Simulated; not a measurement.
N started on an O site next to O started in the widest void in cubic perovskite BaTiO3, 41 atoms, charge −1

All numbers below come from DFT, PBEsol, PAW, plane waves.

Input:

```yaml
crystal:
  lattice:
    - [7.940420, 0.000000, 0.000000]
    - [0.000000, 7.940420, 0.000000]
    - [0.000000, 0.000000, 7.940420]
  atoms:
    - { symbol: Ba, position: [0.998978, 0.999905, 0.999345] }
    - { symbol: Ba, position: [0.000228, 0.000522, 0.498877] }
    - { symbol: Ba, position: [0.000739, 0.496055, 0.994245] }
    - { symbol: Ba, position: [0.999343, 0.500905, 0.496274] }
    - { symbol: Ba, position: [0.504413, 0.998882, 0.002870] }
    - { symbol: Ba, position: [0.497569, 0.000837, 0.500024] }
    - { symbol: Ba, position: [0.498590, 0.497988, 0.997088] }
    - { symbol: Ba, position: [0.502002, 0.496882, 0.496610] }
    - { symbol: Ti, position: [0.250398, 0.248558, 0.251175] }
    - { symbol: Ti, position: [0.246522, 0.249189, 0.747538] }
    - { symbol: Ti, position: [0.249254, 0.751382, 0.248655] }
    - { symbol: Ti, position: [0.251874, 0.748091, 0.751336] }
    - { symbol: Ti, position: [0.747160, 0.244088, 0.250091] }
    - { symbol: Ti, position: [0.752491, 0.246584, 0.754266] }
    - { symbol: Ti, position: [0.752019, 0.750246, 0.249348] }
    - { symbol: Ti, position: [0.754142, 0.755142, 0.747727] }
    - { symbol: O, position: [0.254824, 0.252082, 0.999078] }
    - { symbol: O, position: [0.252107, 0.750585, 0.006613] }
    - { symbol: O, position: [0.245769, 0.753783, 0.501649] }
    - { symbol: O, position: [0.747622, 0.254591, 0.004069] }
    - { symbol: O, position: [0.752483, 0.248684, 0.497608] }
    - { symbol: O, position: [0.750585, 0.749264, 0.999108] }
    - { symbol: O, position: [0.750709, 0.753157, 0.500274] }
    - { symbol: O, position: [0.997929, 0.253429, 0.249699] }
    - { symbol: O, position: [0.001018, 0.253525, 0.752310] }
    - { symbol: O, position: [0.002758, 0.750812, 0.254760] }
    - { symbol: O, position: [0.999555, 0.748716, 0.753699] }
    - { symbol: O, position: [0.497095, 0.249264, 0.251993] }
    - { symbol: O, position: [0.499183, 0.254336, 0.753867] }
    - { symbol: O, position: [0.501514, 0.749073, 0.251794] }
    - { symbol: O, position: [0.505085, 0.751931, 0.750831] }
    - { symbol: O, position: [0.249610, 0.995856, 0.252715] }
    - { symbol: O, position: [0.247103, 0.997322, 0.749383] }
    - { symbol: O, position: [0.251697, 0.503237, 0.249717] }
    - { symbol: O, position: [0.253907, 0.497038, 0.754872] }
    - { symbol: O, position: [0.749944, 0.997243, 0.252215] }
    - { symbol: O, position: [0.750712, 0.999849, 0.753059] }
    - { symbol: O, position: [0.750892, 0.505008, 0.248396] }
    - { symbol: O, position: [0.749929, 0.498335, 0.750462] }
    - { symbol: O, position: [0.998646, 0.253148, 0.502008] }
    - { symbol: N, position: [0.249333, 0.250880, 0.504099] }
  symmetry: { detect: false }
kpoints:
  mp_grid: { grid: [1, 1, 1], shift: [0.25, 0.25, 0.25] }
hamiltonian:
  xc: pbesol
total_charge: -1
scf:
  occupations: { method: fermi_dirac, width: 0.01 }
relax:
  f_tol: 0.03
  max_steps: 80
  escape_saddle: false
  adjacent_minimum: "off"
output:
  forces: true
  eigenvalues: true
  populations: true
  charged_corrections: { epsilon: 300 }
```

Launch command:

```sh
dft run in.yaml --threads 7 --pin off --max-ram 13300MiB --runs-dir r --events-out ev --progress --plain
```

Output (machine lines and repeated set-up lines are left out; […] marks rows cut from tables):

```
Pseudopotentials: kind: paw
Functional definition: PBEsol
  exchange = pbesol_x
  correlation = pbesol_c
Crystal: 41 atoms, lattice volume = 500.646 Å³
Basis set: ecut = 420 eV, 9795 PW (Γ), exchange–correlation on 108×108×108 points (8 copies of the dense FFT grid, shifted against one another)
Bands: 204, of which v1, the nominal top of the filled ones, is band 163 counted from 1 (162 counted from 0)
Symmetry: 1 space group operations
k-points: 1
Non-local potential: Ba, projectors of the file, l = 0: 3, l = 1: 2, l = 2: 2, l = 3: 2
Non-local potential: Ti, projectors of the file, l = 0: 3, l = 1: 2, l = 2: 3, l = 3: 1
Non-local potential: O, projectors of the file, l = 0: 2, l = 1: 2, l = 2: 1
Non-local potential: N, projectors of the file, l = 0: 2, l = 1: 2, l = 2: 1
PAW form: soft (Blöchl's): semilocal exchange-correlation on the pseudo side does not see the compensation charge
PAW frozen core: Ba, regenerated for the run's functional, and the local potential with it (the file was generated under x = pbe(κ = 0.804, μ = 0.2195149727645171), c = pbe(β = 0.06672455060314922))
PAW frozen core: Ti, regenerated for the run's functional, and the local potential with it (the file was generated under x = pbe(κ = 0.804, μ = 0.2195149727645171), c = pbe(β = 0.06672455060314922))
PAW frozen core: O, regenerated for the run's functional, and the local potential with it (the file was generated under x = pbe(κ = 0.804, μ = 0.2195149727645171), c = pbe(β = 0.06672455060314922))
PAW frozen core: N, regenerated for the run's functional, and the local potential with it (the file was generated under x = pbe(κ = 0.804, μ = 0.2195149727645171), c = pbe(β = 0.06672455060314922))
PAW one-centre angular grid: Ba, 194 points (default); XC on 64 Gauss nodes
[…]
Initial density: superposition of atomic densities (neutral atoms scaled as one to the charged cell's electrons: chi_scale 0, normalization atom), corrected by the library's trained network
Initial wavefunctions: pseudopotential atomic-orbital guess
Functional: x = pbesol(κ = 0.804, μ = 0.12345679012345678), c = pbesol(β = 0.046)
SCF iter   1: F=—  HF=-80574.729593 eV  |F-HF|=—  |Δ(HF+E_count)|=         —  Δρ=2.61e-2  dr2=2.93e0  ethr=1.77e-3  ⟨swp⟩=5.0  Hψ=806  notcnv=0  defer=6
[…]
SCF iter   2: F=—  HF=-80574.117486 eV  |F-HF|=—  |Δ(HF+E_count)|=   6.12e-1  Δρ=9.16e-3  dr2=4.18e-1  ethr=9.00e-4  ⟨swp⟩=3.0  Hψ=365  notcnv=0  defer=34
[…]
SCF 1 converged in 8 iterations: F = -80574.026902 eV  dr2 = 9.16e-7
[…]
relax step   1: F+E_penalty+E_count = -80574.02690198 eV  Δ(F+E_penalty+E_count) = +0.000e0 eV  max|allowed force component| = 7.889e0 eV/Å  Δτ_max = 0.0000 Å  (8 SCF iters, dr2 threshold 2.25e-5 eV, accepted)
Initial density: handed on by an earlier stage of this run
Initial wavefunctions: those handed on with the density
[…]
[…]
SCF 2 converged in 9 iterations: F = -80576.921676 eV  dr2 = 1.45e-5
relax step   2: F+E_penalty+E_count = -80576.92167611 eV  Δ(F+E_penalty+E_count) = -2.895e0 eV  max|allowed force component| = 4.084e0 eV/Å  Δτ_max = 0.1950 Å  (9 SCF iters, dr2 threshold 1.00e-4 eV, accepted)
[…]
relax step   3: F+E_penalty+E_count = -80578.19429252 eV  Δ(F+E_penalty+E_count) = -1.273e0 eV  max|allowed force component| = 5.566e0 eV/Å  Δτ_max = 0.2000 Å  (6 SCF iters, dr2 threshold 1.00e-4 eV, accepted)
[…]
relax step   4: F+E_penalty+E_count = -80579.48468851 eV  Δ(F+E_penalty+E_count) = -1.290e0 eV  max|allowed force component| = 5.181e0 eV/Å  Δτ_max = 0.1941 Å  (6 SCF iters, dr2 threshold 1.00e-4 eV, accepted)
[…]
relax step   5: F+E_penalty+E_count = -80580.39023450 eV  Δ(F+E_penalty+E_count) = -9.055e-1 eV  max|allowed force component| = 1.825e0 eV/Å  Δτ_max = 0.1948 Å  (6 SCF iters, dr2 threshold 1.00e-4 eV, accepted)
[…]
relax step   6: F+E_penalty+E_count = -80580.93725071 eV  Δ(F+E_penalty+E_count) = -5.470e-1 eV  max|allowed force component| = 1.121e0 eV/Å  Δτ_max = 0.2000 Å  (6 SCF iters, dr2 threshold 1.00e-4 eV, accepted)
[…]
relax step   7: F+E_penalty+E_count = -80581.25253877 eV  Δ(F+E_penalty+E_count) = -3.153e-1 eV  max|allowed force component| = 6.217e-1 eV/Å  Δτ_max = 0.1951 Å  (6 SCF iters, dr2 threshold 1.00e-4 eV, accepted)
[…]
relax step   8: F+E_penalty+E_count = -80581.31926424 eV  Δ(F+E_penalty+E_count) = -6.673e-2 eV  max|allowed force component| = 1.741e0 eV/Å  Δτ_max = 0.1912 Å  (6 SCF iters, dr2 threshold 1.00e-4 eV, accepted)
[…]
relax step   9: F+E_penalty+E_count = -80581.50173738 eV  Δ(F+E_penalty+E_count) = -1.825e-1 eV  max|allowed force component| = 4.488e-1 eV/Å  Δτ_max = 0.1099 Å  (6 SCF iters, dr2 threshold 1.00e-4 eV, accepted)
[…]
relax step  10: F+E_penalty+E_count = -80581.51957035 eV  Δ(F+E_penalty+E_count) = -1.783e-2 eV  max|allowed force component| = 2.067e-1 eV/Å  Δτ_max = 0.0591 Å  (6 SCF iters, dr2 threshold 1.34e-5 eV, accepted)
[…]
relax step  11: F+E_penalty+E_count = -80581.51502621 eV  Δ(F+E_penalty+E_count) = +4.544e-3 eV  max|allowed force component| = 1.776e-1 eV/Å  Δτ_max = 0.0564 Å  (6 SCF iters, dr2 threshold 2.84e-6 eV, rejected (line search))
[…]
relax step  12: F+E_penalty+E_count = -80581.53672113 eV  Δ(F+E_penalty+E_count) = -1.715e-2 eV  max|allowed force component| = 4.619e-2 eV/Å  Δτ_max = 0.0282 Å  (6 SCF iters, accepted)
[…]
relax step  13: F+E_penalty+E_count = -80581.54055153 eV  Δ(F+E_penalty+E_count) = -3.830e-3 eV  max|allowed force component| = 8.874e-2 eV/Å  Δτ_max = 0.0455 Å  (6 SCF iters, accepted)
[…]
relax step  14: F+E_penalty+E_count = -80581.53781534 eV  Δ(F+E_penalty+E_count) = +2.736e-3 eV  max|allowed force component| = 7.534e-1 eV/Å  Δτ_max = 0.1467 Å  (7 SCF iters, rejected (line search))
[…]
relax step  15: F+E_penalty+E_count = -80581.55465748 eV  Δ(F+E_penalty+E_count) = -1.411e-2 eV  max|allowed force component| = 1.629e-1 eV/Å  Δτ_max = 0.0734 Å  (7 SCF iters, accepted)
preconditioner: auto → Resta (q_TF=auto, 2.540 Å⁻¹)  ε∞=5.9  [insulator: Δε(μ)=1.424 eV  Ē_g=12.184 eV  σ=0.010 eV  W_gap=1.00  n_scr=146 (ndim 8)  ℏωp=26.9 eV  f_vac=0.000  D(μ)=0.00/eV (n_scr^D=0)  ε∞_Penn≈5.9]
relax step  16: F+E_penalty+E_count = -80581.56872796 eV  Δ(F+E_penalty+E_count) = -1.407e-2 eV  max|allowed force component| = 5.118e-1 eV/Å  Δτ_max = 0.0714 Å  (6 SCF iters, dr2 threshold 2.65e-5 eV, accepted)
preconditioner: auto → Resta (q_TF=auto, 2.540 Å⁻¹)  ε∞=5.9  [insulator: Δε(μ)=1.481 eV  Ē_g=12.196 eV  σ=0.010 eV  W_gap=1.00  n_scr=146 (ndim 8)  ℏωp=26.9 eV  f_vac=0.000  D(μ)=0.00/eV (n_scr^D=0)  ε∞_Penn≈5.9]
relax step  17: F+E_penalty+E_count = -80581.56956605 eV  Δ(F+E_penalty+E_count) = -8.381e-4 eV  max|allowed force component| = 1.102e0 eV/Å  Δτ_max = 0.1102 Å  (6 SCF iters, dr2 threshold 1.00e-4 eV, accepted)
preconditioner: auto → Resta (q_TF=auto, 2.540 Å⁻¹)  ε∞=5.8  [insulator: Δε(μ)=1.607 eV  Ē_g=12.220 eV  σ=0.010 eV  W_gap=1.00  n_scr=146 (ndim 8)  ℏωp=26.9 eV  f_vac=0.000  D(μ)=0.00/eV (n_scr^D=0)  ε∞_Penn≈5.8]
relax step  18: F+E_penalty+E_count = -80581.60561463 eV  Δ(F+E_penalty+E_count) = -3.605e-2 eV  max|allowed force component| = 4.453e-1 eV/Å  Δτ_max = 0.1688 Å  (6 SCF iters, dr2 threshold 1.00e-4 eV, accepted)
preconditioner: auto → Resta (q_TF=auto, 2.540 Å⁻¹)  ε∞=5.8  [insulator: Δε(μ)=1.223 eV  Ē_g=12.234 eV  σ=0.010 eV  W_gap=1.00  n_scr=146 (ndim 8)  ℏωp=26.9 eV  f_vac=0.000  D(μ)=0.00/eV (n_scr^D=0)  ε∞_Penn≈5.8]
relax step  19: F+E_penalty+E_count = -80581.64245952 eV  Δ(F+E_penalty+E_count) = -3.684e-2 eV  max|allowed force component| = 2.963e-1 eV/Å  Δτ_max = 0.0419 Å  (6 SCF iters, dr2 threshold 3.24e-5 eV, accepted)
preconditioner: auto → Resta (q_TF=auto, 2.540 Å⁻¹)  ε∞=5.8  [insulator: Δε(μ)=1.390 eV  Ē_g=12.236 eV  σ=0.010 eV  W_gap=1.00  n_scr=146 (ndim 8)  ℏωp=26.9 eV  f_vac=0.000  D(μ)=0.00/eV (n_scr^D=0)  ε∞_Penn≈5.8]
relax step  20: F+E_penalty+E_count = -80581.62754778 eV  Δ(F+E_penalty+E_count) = +1.491e-2 eV  max|allowed force component| = 3.411e-1 eV/Å  Δτ_max = 0.0599 Å  (6 SCF iters, dr2 threshold 1.43e-5 eV, rejected (line search))
preconditioner: auto → Resta (q_TF=auto, 2.540 Å⁻¹)  ε∞=5.8  [insulator: Δε(μ)=1.421 eV  Ē_g=12.234 eV  σ=0.010 eV  W_gap=1.00  n_scr=146 (ndim 8)  ℏωp=26.9 eV  f_vac=0.000  D(μ)=0.00/eV (n_scr^D=0)  ε∞_Penn≈5.8]
relax step  21: F+E_penalty+E_count = -80581.64771219 eV  Δ(F+E_penalty+E_count) = -5.253e-3 eV  max|allowed force component| = 2.410e-1 eV/Å  Δτ_max = 0.0275 Å  (7 SCF iters, accepted)
preconditioner: auto → Resta (q_TF=auto, 2.540 Å⁻¹)  ε∞=5.8  [insulator: Δε(μ)=1.387 eV  Ē_g=12.241 eV  σ=0.010 eV  W_gap=1.00  n_scr=146 (ndim 8)  ℏωp=26.9 eV  f_vac=0.000  D(μ)=0.00/eV (n_scr^D=0)  ε∞_Penn≈5.8]
[…]
SCF 22 converged in 6 iterations: F = -80581.644558 eV  dr2 = 2.76e-7
  greatest PAW one-centre occupation: 0.999 electrons in one spin orbital (limit 2), on the Ti atom at site 11 (counted from 0), in its partial waves of l = 0
relax step  22: F+E_penalty+E_count = -80581.64455798 eV  Δ(F+E_penalty+E_count) = +3.154e-3 eV  max|allowed force component| = 2.312e-1 eV/Å  Δτ_max = 0.0964 Å  (6 SCF iters, dr2 threshold 2.57e-5 eV, rejected (line search))
[…]
preconditioner: auto → Resta (q_TF=auto, 2.540 Å⁻¹)  ε∞=5.8  [insulator: Δε(μ)=1.345 eV  Ē_g=12.233 eV  σ=0.010 eV  W_gap=1.00  n_scr=146 (ndim 8)  ℏωp=26.9 eV  f_vac=0.000  D(μ)=0.00/eV (n_scr^D=0)  ε∞_Penn≈5.8]
[…]
SCF 23 converged in 7 iterations: F = -80581.654801 eV  dr2 = 8.15e-9
relax step  23: F+E_penalty+E_count = -80581.65480059 eV  Δ(F+E_penalty+E_count) = -7.088e-3 eV  max|allowed force component| = 6.210e-2 eV/Å  Δτ_max = 0.0321 Å  (7 SCF iters, accepted)
[…]
preconditioner: auto → Resta (q_TF=auto, 2.540 Å⁻¹)  ε∞=5.8  [insulator: Δε(μ)=1.379 eV  Ē_g=12.228 eV  σ=0.010 eV  W_gap=1.00  n_scr=146 (ndim 8)  ℏωp=26.9 eV  f_vac=0.000  D(μ)=0.00/eV (n_scr^D=0)  ε∞_Penn≈5.8]
[…]
SCF iter   5: F=—  HF=-80581.655503 eV  |F-HF|=—  |Δ(HF+E_count)|=   1.58e-8  Δρ=7.76e-6  dr2=3.04e-7  ethr=1.35e-9  ⟨swp⟩=2.0  Hψ=331  notcnv=0  defer=36
SCF iter   6: F=-80581.655503 eV  HF=-80581.655503 eV  |F-HF|=1.09e-8  |Δ(HF+E_count)|=   1.18e-8  Δρ=2.34e-6  dr2=2.36e-8  ethr=3.07e-11  ⟨swp⟩=12.0  Hψ=976  notcnv=0
SCF 24 converged in 6 iterations: F = -80581.655503 eV  dr2 = 2.36e-8
relax step  24: F+E_penalty+E_count = -80581.65550283 eV  Δ(F+E_penalty+E_count) = -7.022e-4 eV  max|allowed force component| = 2.204e-2 eV/Å  Δτ_max = 0.0203 Å  (6 SCF iters, accepted)
SCF converged after 6 iterations
Free energy (F): -80581.655503 eV
Harris-Foulkes:  -80581.655503 eV  (|F-HF|=1.09e-8)
Internal energy: -80581.655503 eV  (E = F + TS)
E sigma→0 (E₀):  -80581.655503 eV
Fermi energy:    12.536822 eV
--- Per-component energies (eV) ---
  E_band       = -946.193063
  E_kinetic    = 7928.515931
  E_local      = -16673.849158  (includes V_loc(G=0)·N_el)
  E_nonlocal   = 1711.867438
  E_hartree    = 6520.468361
  E_xc         = -3969.331137
  E_vxc        = -4446.942573  (∫ρ·V_xc dr)
  E_paw        = -53065.019994  (= ΣΔE_a)
  E_vpaw       = -2506.784695  (= ΣTr[D̂ρ^β])
  E_aug_tail   = 0.059295  (compensation charges beyond the density's cutoff)
  E_ewald      = -23037.567787
  E_core_change = 3.201548  (= ΣΔE_core)
  E_smearing   = -0.000000  (= −TS)
  E_closure    = 0.000000  (closes the sum)
  E_deformation_potential = -22.429696  (in the stress; not in F)
  Σ components = -80581.655503   (vs F -80581.655503, Δ=0.00e0)
--- Forces (eV/Å), atoms counted from 1 ---
  atom   1  Ba     0.00211216     0.00175438    -0.00234652
  atom   2  Ba    -0.00244604     0.00398327     0.00018853
  atom   3  Ba     0.00432625    -0.00465430    -0.00380956
  atom   4  Ba    -0.00372931    -0.00567468     0.00450934
  atom   5  Ba    -0.00193726    -0.00272927    -0.00037442
  atom   6  Ba    -0.00349939    -0.00078683     0.00015572
  atom   7  Ba     0.00213445     0.00556547     0.00342019
  atom   8  Ba    -0.00795062     0.00129778    -0.00530835
  atom   9  Ti    -0.00554974    -0.00968915     0.00662646
  atom  10  Ti    -0.01242269     0.00104471    -0.00022666
  atom  11  Ti    -0.00378160     0.00254113    -0.00233926
  atom  12  Ti    -0.00403488     0.00322996     0.00723920
  atom  13  Ti    -0.00198990     0.00175463    -0.00456291
  atom  14  Ti    -0.01285476     0.00647611     0.00238645
  atom  15  Ti    -0.00015700    -0.00024418     0.00222325
  atom  16  Ti     0.00094951     0.00122202     0.00502464
  atom  17  O      0.01040056    -0.00162872     0.00121671
  atom  18  O      0.00649564     0.00549376    -0.00047497
  atom  19  O      0.00528598     0.00490177    -0.00967685
  atom  20  O      0.00574414    -0.00891992    -0.00336883
  atom  21  O      0.00159662    -0.00262213    -0.00388020
  atom  22  O      0.00300515    -0.00417660    -0.00038442
  atom  23  O      0.00156937    -0.00040450    -0.00671195
  atom  24  O      0.01298865     0.00521587     0.00313626
  atom  25  O      0.02203844     0.00187649    -0.00108531
  atom  26  O     -0.00191957     0.00511136    -0.00358000
  atom  27  O     -0.00108083     0.00123823    -0.00486128
  atom  28  O      0.00086468     0.00346727     0.00188710
  atom  29  O      0.00265549     0.00008932     0.00927298
  atom  30  O     -0.00198492     0.00507820    -0.00190840
  atom  31  O      0.00137671    -0.00030119    -0.00558676
  atom  32  O     -0.00732571     0.00290887    -0.00245390
  atom  33  O     -0.00293914     0.00995147    -0.00101357
  atom  34  O     -0.00607426    -0.01273922     0.00251769
  atom  35  O     -0.00369022    -0.00567946     0.01057406
  atom  36  O     -0.00157769     0.00430128     0.00198582
  atom  37  O     -0.00060512     0.00085927     0.00078293
  atom  38  O     -0.00208132    -0.00487713    -0.00183637
  atom  39  O      0.00104763    -0.00133568    -0.00369981
  atom  40  O     -0.01066316    -0.00339958    -0.00021261
  atom  41  N      0.01572795    -0.00945506     0.00657336
  max |Σ_I F_I| component: 4.51e-5 eV/Å
--- Charged-cell corrections in eV (Makov–Payne, q = -1.000 e, ε = 300.000) ---
  F (periodic)     = -80581.655503  (uncorrected; the corrections below are reported, never added to it)
  E_corr1          = +0.008576  (monopole, q²α_M/2εL)
  F Makov-Payne    = -80581.646927  (F + E_corr1; no measured alignment; for a localised charge, not one spread in a band: unchecked)
--- Band table (eV) ---
  k-point 0: bands = ["-45.3933", "-45.3698", "-45.3429", "-45.2967", "-45.2351", "-45.0349", "-44.9202", "-44.8978", "-21.8363", "-21.8227", "-21.8071", "-21.8001", "-21.7813", "-21.7665", "-21.7527", "-21.7511", "-21.7482", "-21.7280", "-21.6924", "-21.6860", "-21.6676", "-21.6634", "-21.6316", "-21.4951", "-21.4704", "-21.4594", "-21.4509", "-21.4338", "-21.3966", "-21.2997", "-21.2861", "-21.1 …
--- Relaxed structure (24 steps of the walk, 20 accepted, 0 SCFs on fresh bases) ---
  F+E_penalty+E_count = -80581.65550283 eV   max|allowed force component| = 2.204e-2 eV/Å
  atoms:
    - { symbol: Ba, position: [0.9964889527425824, 0.9983895251032514, 0.9973580285002454] }
    - { symbol: Ba, position: [-0.011477439265549071, -0.01781002181966123, 0.49458337041475675] }
    - { symbol: Ba, position: [-0.005143751702403984, 0.4994416959910004, 0.9991342601659807] }
    - { symbol: Ba, position: [0.987696021497741, 0.5144014517252067, 0.4956500955552729] }
    - { symbol: Ba, position: [0.49500080232264204, 1.0006311444972478, -0.003418631442400884] }
    - { symbol: Ba, position: [0.4969448897229855, -0.003570258549357663, 0.49808165254397674] }
    - { symbol: Ba, position: [0.4950870862063315, 0.4967605829257696, 0.9966639870061847] }
    - { symbol: Ba, position: [0.49866202766164613, 0.5014786297073301, 0.497712365767389] }
    - { symbol: Ti, position: [0.24307266065454047, 0.24719390028265345, 0.24165632448879176] }
    - { symbol: Ti, position: [0.2531528729589737, 0.2488564411342, 0.7513488146259629] }
    - { symbol: Ti, position: [0.24138661134177147, 0.7479403756580879, 0.24127367035386718] }
    - { symbol: Ti, position: [0.24047144115102828, 0.7481188116388455, 0.7450335331526866] }
    - { symbol: Ti, position: [0.741930722685709, 0.24331408964404355, 0.2446021288196509] }
    - { symbol: Ti, position: [0.7502733591568153, 0.24387973637048926, 0.7459239609250606] }
    - { symbol: Ti, position: [0.738120546102327, 0.7447065426737177, 0.23954202337389505] }
    - { symbol: Ti, position: [0.7373351180414147, 0.7458603031472705, 0.7448816177217582] }
    - { symbol: O, position: [0.2557906924469044, 0.2510692526355141, 0.9973467616239156] }
    - { symbol: O, position: [0.24848449372112671, 0.7500199505404541, -0.0033282721862202256] }
    - { symbol: O, position: [0.2482522392870572, 0.7505684736155468, 0.5004555969565099] }
    - { symbol: O, position: [0.738610099351865, 0.25272012794639326, 0.01259612473022465] }
    - { symbol: O, position: [0.7535282707775999, 0.2525038442310747, 0.5065751487724252] }
    - { symbol: O, position: [0.7475282646610065, 0.7527363475034585, 1.0034851298226117] }
    - { symbol: O, position: [0.7447277330583842, 0.7525141476383959, 0.504635169966098] }
    - { symbol: O, position: [1.0030322985053297, 0.25220342432520215, 0.24548146195444187] }
    - { symbol: O, position: [-0.022045171861911784, 0.25124875606821806, 0.792906047556102] }
    - { symbol: O, position: [-0.00041536729627454595, 0.7515829658105465, 0.24841781808936206] }
    - { symbol: O, position: [0.9996196551971832, 0.7512834667650278, 0.7510699977654616] }
    - { symbol: O, position: [0.5027260746525442, 0.2517532596696125, 0.2519505081935568] }
    - { symbol: O, position: [0.5026329687662424, 0.25151605001342436, 0.7586614511484377] }
    - { symbol: O, position: [0.5011997232049945, 0.7522091677193603, 0.2491772908518883] }
    - { symbol: O, position: [0.49884450770514277, 0.7510974537205388, 0.7520016277549031] }
    - { symbol: O, position: [0.24845535616938527, 0.9961834827912578, 0.24035228381242413] }
    - { symbol: O, position: [0.24881679039246682, 1.0003540511829965, 0.748491010127841] }
    - { symbol: O, position: [0.2487255262546224, 0.5075110415606502, 0.24111971609151814] }
    - { symbol: O, position: [0.2487647838715319, 0.502249825124993, 0.7473215058281352] }
    - { symbol: O, position: [0.7491925636957881, 1.0021219436524909, 0.25280737466293973] }
    - { symbol: O, position: [0.7454008482174482, 0.9998073417005232, 0.7536270157424463] }
    - { symbol: O, position: [0.7485120127786039, 0.5064675241774398, 0.2524424725270407] }
    - { symbol: O, position: [0.7459665034841341, 0.5072705566967655, 0.7528930364261642] }
    - { symbol: O, position: [1.1256199010970553, 0.2487212255535591, 0.5548607769072429] }
    - { symbol: N, position: [0.2847583105832128, 0.25109736922646075, 0.4843727429014507] }
--- Löwdin populations: 41 sites ---
  site symbol       q [e]
     0     Ba      8.2290
     1     Ba      8.2235
[…]
    39      O      6.4584
    40      N      5.6173
  spilling = 0.009772 (of n_electrons = 326.000000)
```

Total energies depend on the potentials used, so only differences within one code and one set of settings carry meaning.

One k point and one spin start were run, so the state needn't be the lowest, and an added charge can sit in a band of the host.

Time: 80 s of wall time on 7 threads of a Neoverse-V2 processor, on a host shared with other runs; peak host memory 1.1 GiB.
